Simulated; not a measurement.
Theory: DFT PBE, scalar-relativistic, plane waves, PAW. Settings: cutoff 420 eV, Γ-centred meshes spaced at most about 0.3 Å⁻¹, and about 0.25 Å⁻¹ or finer for metals (2π included), Gaussian smearing. Spin is collinear in cells that carry moments; the others ran without spin or lost their moments.

Temperature and zero-point effects are left out.

Two forms of Sc4Te were relaxed alike.

A. (parallel moments up to 0.6 μB)

```xyz
5
Lattice="-3.3099 3.3099 3.3099 3.3099 -3.3099 3.3099 3.3099 3.3099 -3.3099" Properties=species:S:1:pos:R:3 pbc="T T T"
Sc    1.6549    1.6549   -1.6549
Sc   -1.6549    1.6549    1.6549
Sc    1.6549   -1.6549    1.6549
Sc    1.6549    1.6549    1.6549
Te    0.0000    0.0000    0.0000
```

B. (no moments)

```xyz
5
Lattice="5.4001 0.0000 0.0000 0.0000 5.4001 0.0000 0.0000 0.0000 5.4001" Properties=species:S:1:pos:R:3 pbc="T T T"
Sc    1.5902    1.5902    1.5902
Sc    3.8098    3.8098    1.5902
Sc    1.5902    3.8098    3.8098
Sc    3.8098    1.5902    3.8098
Te    0.0000    0.0000    0.0000
```

Question: Which would you expect to be lower, and how large is the difference?

Answer: A is lower, by 69 meV/atom. A has space group Im-3m (No. 229), 29.0 Å³/atom and no gap on its mesh; B has space group P-43m (No. 215), 31.5 Å³/atom and no gap. Counting Sc atoms around Te (those within 1.25 times the shortest such distance or 1.15 times the sum of covalent radii), A has Te 8 and B has Te 4. Their magnetic states differ too, which can make part of the margin. The denser one is the lower, and pressure would at first widen the difference. Even the lower one lies +0.16 eV/atom against the reference forms of the elements (uncorrected), so neither is stable at this level. Both come from invented guesses. The lowest form computed isn't among them: it has space group Pm-3m (No. 221), 30.1 Å³/atom and lies 46 meV/atom below the best shown.

These runs have no spin–orbit coupling, which can matter for Te. Another magnetic order may lie lower. Cells relaxed within their symmetry can be saddle points. Some candidate types were left out of the draw beforehand, so a known form may be missing.
